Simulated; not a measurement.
Computed with DFT PBE, scalar-relativistic, plane waves, PAW. All cells share a 420 eV cutoff and Γ-centred k meshes spaced about 0.3 Å⁻¹ or finer (0.25 for metals, 2π included). No spin polarisation in the final relaxations.

All energies are static (0 K, no zero-point motion). All come from trial cells, and lower structures may exist.

Problem. Order these relaxed structures of CuRh₅ by energy, lowest first, with the energy over the lowest of them.
A.

```xyz
6
Lattice="4.6784 0.0000 0.0000 -2.3392 4.0516 0.0000 0.0000 0.0000 4.3786" Properties=species:S:1:pos:R:3 pbc="T T T"
Cu    0.0000    0.0000    0.0000
Rh    0.0000    2.7011    0.0000
Rh    2.3392    1.3505    0.0000
Rh    1.5436    0.0000    2.1893
Rh   -0.7718    1.3368    2.1893
Rh    1.5674    2.7148    2.1893
```

B.

```xyz
6
Lattice="2.7117 0.0000 0.0000 0.0000 2.7117 0.0000 0.0000 0.0000 11.2294" Properties=species:S:1:pos:R:3 pbc="T T T"
Cu    0.0000    0.0000    0.0000
Rh    1.3559    1.3559    9.4024
Rh    0.0000    0.0000    7.5364
Rh    1.3559    1.3559    1.8270
Rh    0.0000    0.0000    3.6930
Rh    1.3559    1.3559    5.6147
```

C.

```xyz
6
Lattice="2.3377 -4.0243 0.0000 2.3377 4.0243 0.0000 -1.5638 0.0000 4.3968" Properties=species:S:1:pos:R:3 pbc="T T T"
Cu    0.0000    0.0000    0.0000
Rh    2.3377    1.3464    0.0000
Rh    2.3377   -1.3464    0.0000
Rh    1.5558    0.0000    2.1984
Rh    1.5558    2.6969    2.1984
Rh    1.5558   -2.6969    2.1984
```

D.

```xyz
12
Lattice="2.7003 0.0000 0.0000 -1.3501 2.3385 0.0000 0.0000 0.0000 26.1791" Properties=species:S:1:pos:R:3 pbc="T T T"
Cu    0.0000    1.5590    1.0023
Cu    1.3501    0.7795   25.1768
Rh    0.0000    0.0000    3.1435
Rh    1.3501    0.7795    5.3421
Rh    0.0000    0.0000   23.0356
Rh    0.0000    1.5590   20.8370
Rh    0.0000    0.0000    9.7667
Rh    1.3501    0.7795   11.9821
Rh    0.0000    1.5590    7.5522
Rh    1.3501    0.7795   18.6268
Rh    0.0000    0.0000   16.4124
Rh    0.0000    1.5590   14.1970
```

Solution. D (0 meV/atom), B (21 meV/atom), C (37 meV/atom), A (71 meV/atom). Forms: D Cu and Rh ordered on fcc sites, P-3m1; B Cu and Rh ordered on fcc sites, P4/mmm; C Cu and Rh ordered on fcc sites, C2/m; A Cu and Rh ordered on hcp sites, P-62m. Counting all near atoms (those within 1.25 times the shortest distance at each site): D has Cu 12, Rh 12; B has Cu 12, Rh 12; C has Cu 12, Rh 12; A has Cu 12, Rh 12.

A magnetic state wasn't ruled out in cells without spin, among them P-3m1. Cells relaxed within their symmetry can be saddle points. Some types were kept out of the candidates beforehand, so the set may lack a known form.

Time and hardware: 8 of the runs behind this (PBE cell relaxation; inputs of 6 to 12 atoms) took 70 s to 8.2 min of wall time each (median 3.4 min), on one thread of Intel Xeon at 2.5 GHz (Skylake/Cascade Lake). Launch command: `dft run input.yaml --threads 1 --pin off --max-ram 2560MiB --backend cpu --events-out ev --progress --plain --runs-dir out`. The hosts were shared with other jobs. The program was a development build.
